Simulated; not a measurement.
The system is C.

```
C
1.0
     4.25517    0.00000    0.00000
     0.00000    4.25517    0.00000
     0.00000    0.00000    1.28229
C
1
Direct
  0.50000 0.50000 0.50000
```

The cell was built by a generator and needn't be a form met in nature.

```yaml
Program: an electronic-structure code
Task: relaxation of cell and atoms
Functional: PBE
Dispersion: D3(BJ)-ATM
Potentials_or_basis: built-in PAW
Cutoff: "420 eV (not typed: the program's choice for these potentials)"
k_mesh: 6 × 6 × 20
Occupations: fermi-dirac, width 0.05 eV
Spin: no spin polarisation
```

At the start: volume 23.22 Å³/atom.

Task: Where does the relaxation end?

Result: It ends after 14 steps and the volume is 13.84 Å³/atom (-40.4 %); space group P4/mmm (No. 123, to 0.05 Å).

The path:
| step | energy change (eV) | largest force (eV/Å) | volume (Å³) |
| --- | --- | --- | --- |
| 1 | 0.0000 | 0.0000 | 23.22 |
| 2 | -0.0052 | 0.0000 | 22.52 |
| 3 | -0.0217 | 0.0000 | 20.34 |
| 4 | -0.0398 | 0.0000 | 18.26 |
| 5 | -0.0580 | 0.0000 | 16.29 |
| 6 | -0.0709 | 0.0000 | 14.44 |
| 7 | -0.0713 | 0.0000 | 14.32 |
| 8 | -0.0716 | 0.0000 | 14.21 |
| 9 | -0.0685 | 0.0000 | 14.21 |
| 10 | -0.0698 | 0.0000 | 13.85 |
| 11 | -0.0697 | 0.0000 | 13.90 |
| 12 | -0.0689 | 0.0000 | 13.90 |
| 13 | -0.0691 | 0.0000 | 13.84 |
| 14 | -0.0690 | 0.0000 | 13.84 |

Final structure:
```xyz
1
Lattice="3.2853 0.0000 0.0000 0.0000 3.2853 0.0000 0.0000 0.0000 1.2820" Properties=species:S:1:pos:R:3 pbc="T T T"
C     1.6426    1.6426    0.6410
```

Caveat: the volume moved by over 15 %; the plane-wave basis is chosen anew once the cell has moved, so the energies of steps on either side of that aren't comparable; the pressure holds a Pulay correction of +0.4 GPa for the finite cutoff; pairwise dispersion overbinds metals, which lowers pressure and volume.

The run behind this took 13 s on 2 threads of Arm Neoverse V1, with a peak memory of 0.27 GiB. Launch command: `dft run input.yaml --threads 2 --pin off --max-ram 5632MiB --backend cpu --events-out ev --progress --plain --runs-dir out`. The host was shared, so the time is rough. The program was a development build.
